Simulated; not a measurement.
**Ga2Se2, 4 atoms: time against threads**

To be measured: the time of a molecular-dynamics run at PBEsol on Ga2Se2, and how the time changes with the share of the machine.

Program: an electronic-structure code (molecular dynamics, PBEsol, plane waves PAW). Host: Arm Neoverse N1, 56 cores, 56 hardware threads, 90 GiB; it was booked for these runs alone, one at a time. Each run is timed once from launch to exit, start-up included.

## (1) The system

The cell holds 4 atoms in 107 Å³.

## (2) The reference run

input.yaml

```yaml
crystal:
  lattice:
    - [1.887090, 1.089512, 8.704699]
    - [-1.887090, 1.089512, 8.704699]
    - [0.000000, -2.179024, 8.704699]
  atoms:
    - { symbol: Ga, position: [0.953187, 0.953187, 0.953187] }
    - { symbol: Ga, position: [0.046460, 0.046460, 0.046460] }
    - { symbol: Se, position: [0.242328, 0.242328, 0.242328] }
    - { symbol: Se, position: [0.424025, 0.424025, 0.424025] }
kpoints:
  mp_grid: { grid: [5, 5, 5] }
basis: { ecutwfc: 700 }
hamiltonian:
  xc: pbesol
scf:
  occupations: { method: fermi_dirac, width: 0.1 }
md: { ensemble: nvt_langevin, temperature: 1200, timestep: 1.0, n_steps: 20, initial_velocities: maxwell_boltzmann, seed: 1 }
```

Started as:

```console
> taskset -c 8-63 dft run input.yaml --threads 48 --backend cpu --max-ram 64GiB --events-out ev --progress --plain --runs-dir out
```

The program printed:

```text
Warning: md: disabling space-group detection — thermal motion breaks the input geometry's symmetry, so no spatial operation reduces the k-mesh or symmetrises the density; time reversal is kept, so that k and −k are solv
basis.fft_grid_basis auto: the FFT boxes are laid along the combinations [[1, 0, -1], [0, 1, -1], [0, 0, 1]] of the cell's own vectors, 3.774, 3.774 and 8.973 Å long. The dense box has 36×36×80 points. Along the cell's own vectors, as sized, it would have 80×8
Engine: dft, aarch64-unknown-linux-gnu
Pseudopotentials: kind: paw
Pseudopotential: Ga, paw, valence charge 13, recommended cutoff 420 eV (normal), Ga.paw
Pseudopotential: Se, paw, valence charge 16, recommended cutoff 420 eV (normal), Se.paw
Functional definition: PBEsol
  exchange = pbesol_x
  correlation = pbesol_c
Crystal: 4 atoms, lattice volume = 107.382 Å³
Basis set: ecut = 700 eV, 4501 PW (Γ), FFT grids on a1−a3, a2−a3, a3, exchange–correlation on 72×72×160 points (8 copies of the dense FFT grid, shifted against one another)
Bands: 35, of which v1, the nominal top of the filled ones, is band 29 counted from 1 (28 counted from 0)
Symmetry: 1 space group operations
k-points: 63 of 125 (time reversal used)
Non-local potential: Ga, projectors of the file, l = 0: 2, l = 1: 2, l = 2: 3, l = 3: 1
Non-local potential: Se, projectors of the file, l = 0: 2, l = 1: 2, l = 2: 3, l = 3: 1
PAW form: soft (Blöchl's): semilocal exchange-correlation on the pseudo side does not see the compensation charge
PAW frozen core: Ga, regenerated for the run's functional, and the local potential with it (the file was generated under x = pbe(κ = 0.804, μ = 0.2195149727645171), c = pbe(β = 0.06672455060314922))
PAW frozen core: Se, regenerated for the run's functional, and the local potential with it (the file was generated under x = pbe(κ = 0.804, μ = 0.2195149727645171), c = pbe(β = 0.06672455060314922))
PAW one-centre angular grid: Ga, 590 points (default); XC on 64 Gauss nodes
PAW one-centre angular grid: Se, 590 points (default); XC on 64 Gauss nodes
Initial density: superposition of atomic densities (neutral atoms: chi_scale 0, normalization atom), corrected by the library's trained network
Initial wavefunctions: pseudopotential atomic-orbital guess
Functional: x = pbesol(κ = 0.804, μ = 0.12345679012345678), c = pbesol(β = 0.046)
SCF iter   1: F=—  HF=-18336.999605 eV  |F-HF|=—  |Δ(HF+E_count)|=         —  Δρ=2.51e-3  dr2=8.82e-3  ethr=1.77e-3  ⟨swp⟩=5.9  Hψ=9557  notcnv=0
preconditioner: auto → Resta (q_TF=auto, 2.462 Å⁻¹)  ε∞=3.3  [insulator: Δε(μ)=1.446 eV  Ē_g=14.496 eV  σ=0.100 eV  W_gap=1.00  n_scr=30 (ndim 8)  ℏωp=22.1 eV  f_vac=0.184  D(μ)=0.00/eV (n_scr^D=0)  ε∞_Penn≈3.3]
SCF iter   2: F=—  HF=-18336.996567 eV  |F-HF|=—  |Δ(HF+E_count)|=   3.04e-3  Δρ=1.07e-3  dr2=1.23e-3  ethr=1.52e-5  ⟨swp⟩=2.2  Hψ=4186  notcnv=0
SCF iter   3: F=—  HF=-18336.996609 eV  |F-HF|=—  |Δ(HF+E_count)|=   4.15e-5  Δρ=5.28e-4  dr2=3.22e-4  ethr=2.12e-6  ⟨swp⟩=2.6  Hψ=3417  notcnv=0
SCF iter   4: F=—  HF=-18336.996674 eV  |F-HF|=—  |Δ(HF+E_count)|=   6.52e-5  Δρ=1.84e-4  dr2=5.49e-5  ethr=5.55e-7  ⟨swp⟩=2.0  Hψ=3402  notcnv=0
SCF iter   5: F=—  HF=-18336.996665 eV  |F-HF|=—  |Δ(HF+E_count)|=   8.63e-6  Δρ=6.78e-5  dr2=5.24e-6  ethr=9.46e-8  ⟨swp⟩=2.0  Hψ=3402  notcnv=0
SCF iter   6: F=—  HF=-18336.996657 eV  |F-HF|=—  |Δ(HF+E_count)|=   8.00e-6  Δρ=1.54e-5  dr2=3.71e-7  ethr=9.04e-9  ⟨swp⟩=2.0  Hψ=4033  notcnv=0
SCF iter   7: F=—  HF=-18336.996657 eV  |F-HF|=—  |Δ(HF+E_count)|=   6.62e-8  Δρ=7.00e-6  dr2=4.73e-8  ethr=6.40e-10  ⟨swp⟩=2.0  Hψ=4033  notcnv=0
SCF iter   8: F=-18336.996658 eV  HF=-18336.996658 eV  |F-HF|=2.29e-9  |Δ(HF+E_count)|=   9.38e-8  Δρ=1.25e-6  dr2=2.38e-9  ethr=6.90e-12  ⟨swp⟩=3.0  Hψ=9803  notcnv=0
SCF 1 converged in 8 iterations: F = -18336.996658 eV  dr2 = 2.38e-9
md step     0: t =     0.00 fs  T =   900.0 K  F+E_penalty+E_count = -18336.99665753 eV  E_kin = 0.465336 eV  (8 SCF iters)
Initial density: handed on by an earlier stage of this run
Initial wavefunctions: those handed on with the density
iter 1 solved again at ethr=2.79e-7 eV; its pass at ethr=3.10e-3 eV (dr2=1.62e-4 eV) is discarded
SCF iter   1: F=—  HF=-18336.996036 eV  |F-HF|=—  |Δ(HF+E_count)|=         —  Δρ=6.12e-4  dr2=1.98e-4  ethr=2.79e-7  ⟨swp⟩=3.2  Hψ=10961  notcnv=0
preconditioner: auto → Resta (q_TF=auto, 2.462 Å⁻¹)  ε∞=3.3  [insulator: Δε(μ)=1.442 eV  Ē_g=14.532 eV  σ=0.100 eV  W_gap=1.00  n_scr=30 (ndim 8)  ℏωp=22.1 eV  f_vac=0.179  D(μ)=0.00/eV (n_scr^D=0)  ε∞_Penn≈3.3]
SCF iter   2: F=—  HF=-18336.995983 eV  |F-HF|=—  |Δ(HF+E_count)|=   5.30e-5  Δρ=2.88e-4  dr2=4.20e-5  ethr=2.79e-7  ⟨swp⟩=2.7  Hψ=3917  notcnv=0
SCF iter   3: F=—  HF=-18336.995976 eV  |F-HF|=—  |Δ(HF+E_count)|=   6.88e-6  Δρ=3.77e-5  dr2=1.93e-6  ethr=7.23e-8  ⟨swp⟩=2.0  Hψ=4032  notcnv=0
SCF iter   4: F=—  HF=-18336.995962 eV  |F-HF|=—  |Δ(HF+E_count)|=   1.35e-5  Δρ=1.45e-5  dr2=4.23e-7  ethr=3.33e-9  ⟨swp⟩=2.0  Hψ=4032  notcnv=0
SCF iter   5: F=—  HF=-18336.995962 eV  |F-HF|=—  |Δ(HF+E_count)|=   5.28e-8  Δρ=3.93e-6  dr2=1.60e-8  ethr=7.30e-10  ⟨swp⟩=2.0  Hψ=4032  notcnv=0
SCF iter   6: F=—  HF=-18336.995962 eV  |F-HF|=—  |Δ(HF+E_count)|=   1.50e-9  Δρ=1.90e-6  dr2=3.93e-9  ethr=6.90e-12  ⟨swp⟩=5.0  Hψ=9107  notcnv=0
SCF iter   7: F=-18336.995962 eV  HF=-18336.995962 eV  |F-HF|=5.24e-10  |Δ(HF+E_count)|=   1.69e-9  Δρ=6.94e-7  dr2=8.46e-10  ethr=6.77e-12  ⟨swp⟩=5.0  Hψ=8606  notcnv=0
SCF 2 converged in 7 iterations: F = -18336.995962 eV  dr2 = 8.46e-10
md step     1: t =     1.00 fs  T =   871.8 K  F+E_penalty+E_count = -18336.99596237 eV  E_kin = 0.450748 eV  (7 SCF iters)
[... 581 lines ...]
iter 1 solved again at ethr=5.15e-7 eV; its pass at ethr=3.10e-3 eV (dr2=2.99e-4 eV) is discarded
SCF iter   1: F=—  HF=-18336.733660 eV  |F-HF|=—  |Δ(HF+E_count)|=         —  Δρ=6.57e-4  dr2=2.97e-4  ethr=5.15e-7  ⟨swp⟩=2.0  Hψ=10671  notcnv=0
preconditioner: auto → Resta (q_TF=auto, 2.462 Å⁻¹)  ε∞=3.3  [insulator: Δε(μ)=1.305 eV  Ē_g=14.564 eV  σ=0.100 eV  W_gap=1.00  n_scr=30 (ndim 8)  ℏωp=22.1 eV  f_vac=0.179  D(μ)=0.00/eV (n_scr^D=0)  ε∞_Penn≈3.3]
SCF iter   2: F=—  HF=-18336.733586 eV  |F-HF|=—  |Δ(HF+E_count)|=   7.37e-5  Δρ=3.13e-4  dr2=5.56e-5  ethr=5.12e-7  ⟨swp⟩=2.3  Hψ=2869  notcnv=0
SCF iter   3: F=—  HF=-18336.733576 eV  |F-HF|=—  |Δ(HF+E_count)|=   1.06e-5  Δρ=6.61e-5  dr2=4.99e-6  ethr=9.59e-8  ⟨swp⟩=2.0  Hψ=4032  notcnv=0
SCF iter   4: F=—  HF=-18336.733563 eV  |F-HF|=—  |Δ(HF+E_count)|=   1.30e-5  Δρ=2.53e-5  dr2=6.92e-7  ethr=8.60e-9  ⟨swp⟩=2.0  Hψ=3412  notcnv=0
SCF iter   5: F=—  HF=-18336.733563 eV  |F-HF|=—  |Δ(HF+E_count)|=   6.63e-8  Δρ=9.19e-6  dr2=9.85e-8  ethr=1.19e-9  ⟨swp⟩=2.0  Hψ=3401  notcnv=0
SCF iter   6: F=—  HF=-18336.733563 eV  |F-HF|=—  |Δ(HF+E_count)|=   2.19e-8  Δρ=2.79e-6  dr2=8.42e-9  ethr=1.70e-10  ⟨swp⟩=2.0  Hψ=3412  notcnv=0
SCF iter   7: F=-18336.733563 eV  HF=-18336.733563 eV  |F-HF|=1.30e-9  |Δ(HF+E_count)|=   7.43e-9  Δρ=8.87e-7  dr2=1.11e-9  ethr=6.90e-12  ⟨swp⟩=5.0  Hψ=9485  notcnv=0
SCF 21 converged in 7 iterations: F = -18336.733563 eV  dr2 = 1.11e-9
md step    20: t =    20.00 fs  T =  1159.5 K  F+E_penalty+E_count = -18336.73356271 eV  E_kin = 0.599529 eV  (7 SCF iters)
SCF converged after 7 iterations
Free energy (F): -18336.733563 eV
Harris-Foulkes:  -18336.733563 eV  (|F-HF|=1.30e-9)
Internal energy: -18336.733372 eV  (E = F + TS)
E sigma→0 (E₀):  -18336.733467 eV
Entropy (-TS):   -0.000191 eV (-0.048 meV/atom)
Fermi energy:    6.443144 eV
--- Per-component energies (eV) ---
  E_band       = -1002.540052
  E_kinetic    = 468.564696
  E_local      = -10447.518208  (includes V_loc(G=0)·N_el)
  E_nonlocal   = -333.373522
  E_hartree    = 5004.081101
  E_xc         = -343.370413
  E_vxc        = -311.837635  (∫ρ·V_xc dr)
  E_paw        = -7634.388628  (= ΣΔE_a)
  E_vpaw       = -386.538360  (= ΣTr[D̂ρ^β])
  E_aug_tail   = -0.000124  (compensation charges beyond the density's cutoff)
  E_ewald      = -5054.471130
  E_core_change = 3.742857  (= ΣΔE_core)
  E_smearing   = -0.000191  (= −TS)
  E_closure    = 0.000000  (closes the sum)
  Σ components = -18336.733563   (vs F -18336.733563, Δ=0.00e0)
--- Forces (eV/Å), atoms counted from 1 ---
  atom   1  Ga    -1.15669528    -0.55047983     1.51306208
  atom   2  Ga    -0.40960752    -0.14318435    -0.18882521
  atom   3  Se     1.19977278     0.63011647    -1.16619617
  atom   4  Se     0.36652888     0.06353965    -0.15803212
  max |Σ_I F_I| component: 8.58e-6 eV/Å
--- MD trajectory: 20 steps, t = 0.0 → 20.0 fs ---
  final state: T = 1159.5 K   F+E_penalty+E_count = -18336.73356271 eV   E_kin = 0.599529 eV
```

Wall time 32 s, CPU time 23 min, peak memory 2.7 GiB, 108 SCF iterations in all (48 threads).

Size of the job: 63 k-points, 4501 plane waves, 35 bands, 58 valence electrons, 1 symmetry operation.

Where the time went (the program's own counters):

```
            phase  seconds  share of the wall time
             diag       20                    63 %
complement_search      2.9                     9 %
          density        2                     6 %
           forces     0.94                     3 %
        potential     0.86                     3 %
```

## (3) On 12 threads

input.yaml is that of step 2.

Started as:

```console
> taskset -c 8-63 dft run input.yaml --threads 12 --backend cpu --max-ram 64GiB --events-out ev --progress --plain --runs-dir out
```

The program printed:

```text
Warning: md: disabling space-group detection — thermal motion breaks the input geometry's symmetry, so no spatial operation reduces the k-mesh or symmetrises the density; time reversal is kept, so that k and −k are solv
basis.fft_grid_basis auto: the FFT boxes are laid along the combinations [[1, 0, -1], [0, 1, -1], [0, 0, 1]] of the cell's own vectors, 3.774, 3.774 and 8.973 Å long. The dense box has 36×36×80 points. Along the cell's own vectors, as sized, it would have 80×8
pinning: not binding workers (pin `auto` leaves the workers unbound: those that work in every phase are 16 at the most and take half of the cores in the planning thread's mask or fewer, and bound, runs started alike would share the same CPUs; alone on the mach
Engine: dft, aarch64-unknown-linux-gnu
Pseudopotentials: kind: paw
Pseudopotential: Ga, paw, valence charge 13, recommended cutoff 420 eV (normal), Ga.paw
Pseudopotential: Se, paw, valence charge 16, recommended cutoff 420 eV (normal), Se.paw
Functional definition: PBEsol
  exchange = pbesol_x
  correlation = pbesol_c
Crystal: 4 atoms, lattice volume = 107.382 Å³
Basis set: ecut = 700 eV, 4501 PW (Γ), FFT grids on a1−a3, a2−a3, a3, exchange–correlation on 72×72×160 points (8 copies of the dense FFT grid, shifted against one another)
Bands: 35, of which v1, the nominal top of the filled ones, is band 29 counted from 1 (28 counted from 0)
Symmetry: 1 space group operations
k-points: 63 of 125 (time reversal used)
Non-local potential: Ga, projectors of the file, l = 0: 2, l = 1: 2, l = 2: 3, l = 3: 1
Non-local potential: Se, projectors of the file, l = 0: 2, l = 1: 2, l = 2: 3, l = 3: 1
PAW form: soft (Blöchl's): semilocal exchange-correlation on the pseudo side does not see the compensation charge
PAW frozen core: Ga, regenerated for the run's functional, and the local potential with it (the file was generated under x = pbe(κ = 0.804, μ = 0.2195149727645171), c = pbe(β = 0.06672455060314922))
PAW frozen core: Se, regenerated for the run's functional, and the local potential with it (the file was generated under x = pbe(κ = 0.804, μ = 0.2195149727645171), c = pbe(β = 0.06672455060314922))
PAW one-centre angular grid: Ga, 590 points (default); XC on 64 Gauss nodes
PAW one-centre angular grid: Se, 590 points (default); XC on 64 Gauss nodes
Initial density: superposition of atomic densities (neutral atoms: chi_scale 0, normalization atom), corrected by the library's trained network
Initial wavefunctions: pseudopotential atomic-orbital guess
Functional: x = pbesol(κ = 0.804, μ = 0.12345679012345678), c = pbesol(β = 0.046)
SCF iter   1: F=—  HF=-18336.999605 eV  |F-HF|=—  |Δ(HF+E_count)|=         —  Δρ=2.51e-3  dr2=8.82e-3  ethr=1.77e-3  ⟨swp⟩=5.9  Hψ=9557  notcnv=0
preconditioner: auto → Resta (q_TF=auto, 2.462 Å⁻¹)  ε∞=3.3  [insulator: Δε(μ)=1.446 eV  Ē_g=14.496 eV  σ=0.100 eV  W_gap=1.00  n_scr=30 (ndim 8)  ℏωp=22.1 eV  f_vac=0.184  D(μ)=0.00/eV (n_scr^D=0)  ε∞_Penn≈3.3]
SCF iter   2: F=—  HF=-18336.996567 eV  |F-HF|=—  |Δ(HF+E_count)|=   3.04e-3  Δρ=1.07e-3  dr2=1.23e-3  ethr=1.52e-5  ⟨swp⟩=2.2  Hψ=4186  notcnv=0
SCF iter   3: F=—  HF=-18336.996610 eV  |F-HF|=—  |Δ(HF+E_count)|=   4.25e-5  Δρ=5.28e-4  dr2=3.22e-4  ethr=2.12e-6  ⟨swp⟩=2.6  Hψ=3417  notcnv=0
SCF iter   4: F=—  HF=-18336.996674 eV  |F-HF|=—  |Δ(HF+E_count)|=   6.45e-5  Δρ=1.84e-4  dr2=5.49e-5  ethr=5.55e-7  ⟨swp⟩=2.0  Hψ=3402  notcnv=0
SCF iter   5: F=—  HF=-18336.996665 eV  |F-HF|=—  |Δ(HF+E_count)|=   9.17e-6  Δρ=6.78e-5  dr2=5.24e-6  ethr=9.46e-8  ⟨swp⟩=2.0  Hψ=3402  notcnv=0
SCF iter   6: F=—  HF=-18336.996657 eV  |F-HF|=—  |Δ(HF+E_count)|=   7.55e-6  Δρ=1.54e-5  dr2=3.71e-7  ethr=9.04e-9  ⟨swp⟩=2.0  Hψ=4033  notcnv=0
SCF iter   7: F=—  HF=-18336.996657 eV  |F-HF|=—  |Δ(HF+E_count)|=   6.62e-8  Δρ=7.00e-6  dr2=4.73e-8  ethr=6.40e-10  ⟨swp⟩=2.0  Hψ=4033  notcnv=0
SCF iter   8: F=-18336.996658 eV  HF=-18336.996658 eV  |F-HF|=2.29e-9  |Δ(HF+E_count)|=   9.38e-8  Δρ=1.25e-6  dr2=2.38e-9  ethr=6.90e-12  ⟨swp⟩=3.0  Hψ=9803  notcnv=0
SCF 1 converged in 8 iterations: F = -18336.996658 eV  dr2 = 2.38e-9
md step     0: t =     0.00 fs  T =   900.0 K  F+E_penalty+E_count = -18336.99665753 eV  E_kin = 0.465336 eV  (8 SCF iters)
[... 12 lines left out ...]
md step     1: t =     1.00 fs  T =   871.8 K  F+E_penalty+E_count = -18336.99596237 eV  E_kin = 0.450748 eV  (7 SCF iters)
[... 11 lines left out ...]
md step    20: t =    20.00 fs  T =  1159.5 K  F+E_penalty+E_count = -18336.73356271 eV  E_kin = 0.599529 eV  (7 SCF iters)
SCF converged after 7 iterations
Free energy (F): -18336.733563 eV
Harris-Foulkes:  -18336.733563 eV  (|F-HF|=1.30e-9)
Internal energy: -18336.733372 eV  (E = F + TS)
E sigma→0 (E₀):  -18336.733467 eV
Entropy (-TS):   -0.000191 eV (-0.048 meV/atom)
Fermi energy:    6.443144 eV
--- Per-component energies (eV) ---
  E_band       = -1002.540052
  E_kinetic    = 468.564696
  E_local      = -10447.518207  (includes V_loc(G=0)·N_el)
  E_nonlocal   = -333.373523
  E_hartree    = 5004.081100
  E_xc         = -343.370413
  E_vxc        = -311.837635  (∫ρ·V_xc dr)
  E_paw        = -7634.388628  (= ΣΔE_a)
  E_vpaw       = -386.538361  (= ΣTr[D̂ρ^β])
  E_aug_tail   = -0.000124  (compensation charges beyond the density's cutoff)
  E_ewald      = -5054.471129
  E_core_change = 3.742857  (= ΣΔE_core)
  E_smearing   = -0.000191  (= −TS)
  E_closure    = 0.000000  (closes the sum)
  Σ components = -18336.733563   (vs F -18336.733563, Δ=0.00e0)
--- Forces (eV/Å), atoms counted from 1 ---
  atom   1  Ga    -1.15669528    -0.55047983     1.51306208
  atom   2  Ga    -0.40960752    -0.14318435    -0.18882522
  atom   3  Se     1.19977278     0.63011646    -1.16619616
  atom   4  Se     0.36652887     0.06353965    -0.15803212
  max |Σ_I F_I| component: 8.57e-6 eV/Å
--- MD trajectory: 20 steps, t = 0.0 → 20.0 fs ---
  final state: T = 1159.5 K   F+E_penalty+E_count = -18336.73356271 eV   E_kin = 0.599529 eV
```

Wall time 89 s, CPU time 17 min, peak memory 1.4 GiB, 108 SCF iterations in all (12 threads).

## (4) Speed-up with more threads

```
threads  wall time  speed-up  efficiency  CPU time
     12       89 s         1       100 %    17 min
     48       32 s       2.8        70 %    23 min
```

## (5) Results

| quantity | value |
| --- | --- |
| reference | 32 s on 48 threads |
| fastest over threads | 32 s on 48 |
| speed-up from 12 to 48 threads | 2.8 (70 % efficient) |

What this shows: Going from 12 to 48 threads cuts the time by a factor of 2.8, 70 % of the ideal. In the reference run the eigensolver takes 63 % of the time. The figures hold for this build, input and host.
